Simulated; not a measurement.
## Energy ranking of GaB2As3 structures

All numbers below come from an electronic-structure code, DFT PBE, scalar-relativistic, plane waves, PAW. All cells share a 420 eV cutoff and Γ-centred k meshes spaced at most about 0.3 Å⁻¹ (about 0.25 or finer for metals, 2π included). No spin polarisation.

The zero of energy is the elements' standard structures at the same level; no fitted shifts are applied.

All energies are static (0 K, no zero-point motion). The comparison covers the computed candidates alone. Weakly bound directions are ill-defined at this level, which has no dispersion term (P-4m2, P6mm), and this can change margins and order among such cells. Kohn–Sham gaps at this level usually fall short of measured ones. The reference form of As is held partly by dispersion forces, which this level lacks.

Invented guesses were relaxed alike, and ends that match in structure were merged. ΔE counts from the first row. Coordination counts As atoms around B and Ga (those within 1.25 times the shortest such distance or 1.15 times the sum of covalent radii, 1.27 where that leaves under three; a plus sign parts nearer from farther groups; the shortest distance is added where it exceeds 1.18 times the sum of covalent radii; a slash parts the counts of unlike sites). The ends were matched against large subsets of the Crystallography Open Database and the Materials Project, so a missing match doesn't prove that a structure is unreported.

| # | reached from | type and space group | atoms | Å³/atom | coordination | ΔE (meV/atom) | gap on mesh (eV) | in databases |
| --- | --- | --- | --- | --- | --- | --- | --- | --- |
| 1 | Ga and B ordered on wurtzite sites | Cmc2_1 (No. 36) | 12 | 16.6 | Ga 4, B 4 | 0 | 0.90 | no match |
| 2 | Ga and B ordered on zinc blende sites | I-4m2 (No. 119) | 6 | 16.8 | Ga 4, B 4 | 62 | 0.51 | no match |
| 3 | Ga and B ordered on zinc blende sites | P3m1 (No. 156) | 6 | 16.9 | Ga 4, B 4 | 98 | 0.22 | no match |
| 4 | random cell | P4mm (No. 99) | 6 | 17.7 | Ga 4 from 2.9 Å, B 4/5 | 513 | 0.00 | no match |
| 5 | SrAl2Pt3 type (P6/mmm) | P6/mmm (No. 191) | 6 | 16.0 | Ga 12 from 3.4 Å, B 6 | 847 | 0.00 | no match |
| 6 | Zr2CuSb3 type (P-4m2) | P-4m2 (No. 115) | 6 | 18.1 | Ga 4, B 1+4 | 863 | 0.00 | no match |
| 7 | Li3GdBi2 type (P-3m1) | P-3m1 (No. 164) | 6 | 16.7 | Ga 8 from 3.1 Å, B 1+6 | 995 | 0.00 | no match |
| 8 | random cell | P6mm (No. 183) | 6 | 17.1 | Ga 1+6, B 1 | 1023 | 0.00 | no match |

The lowest: Space group Cmc2_1 (No. 36), orthorhombic, a = 10.800 Å, b = 6.239 Å, c = 5.917 Å. Ga has 4 As at 2.43–2.45 Å; around B lie 4 As at 2.10–2.14 Å; As on a site of symmetry 1 has 3 B at 2.10–2.14 Å and 1 Ga at 2.45 Å; As on a site of symmetry m has 2 B at 2.10 Å and 2 Ga at 2.43–2.45 Å. Its energy over the elements is −0.035 eV/atom. A negative formation energy is needed for stability but isn't enough: competing phases decide. An observed structure of this formula, if there is one, may be missing.

```
Ga B As
1.0
     5.39977   -3.11973    0.00000
     5.39977    3.11973    0.00000
     0.00000    0.00000    5.91739
Ga B As
2 4 6
Direct
  0.83046 0.16954 0.50015
  0.16954 0.83046 0.00015
  0.17172 0.48341 0.49833
  0.51659 0.82829 0.49833
  0.48341 0.17172 0.99833
  0.82829 0.51659 0.99833
  0.16051 0.46589 0.85840
  0.78642 0.21358 0.90839
  0.53411 0.83949 0.85840
  0.46589 0.16051 0.35840
  0.21358 0.78642 0.40839
  0.83949 0.53411 0.35840
```

The second: Space group I-4m2 (No. 119), tetragonal, a = 3.583 Å, c = 15.706 Å. Around Ga lie 4 As at 2.40 Å; around B lie 4 As at 2.13–2.14 Å; As on a site of symmetry 2mm has 2 B at 2.13 Å and 2 Ga at 2.40 Å; around As on a site of symmetry -4m2 lie 4 B at 2.14 Å. Counting As atoms around B and Ga, the first and the second both have Ga 4, B 4. Cells relaxed within their symmetry can be saddle points.

```xyz
6
Lattice="-1.7917 1.7917 7.8529 1.7917 -1.7917 7.8529 1.7917 1.7917 -7.8529" Properties=species:S:1:pos:R:3 pbc="T T T"
Ga    0.0000    0.0000    0.0000
B     0.0000    0.0000   10.6038
B     0.0000    0.0000    5.1020
As    1.7917    0.0000    6.2610
As    1.7917    0.0000    1.5919
As    0.0000    1.7917    3.9265
```

Some types were kept out of the candidates beforehand, so the set may lack a known form.
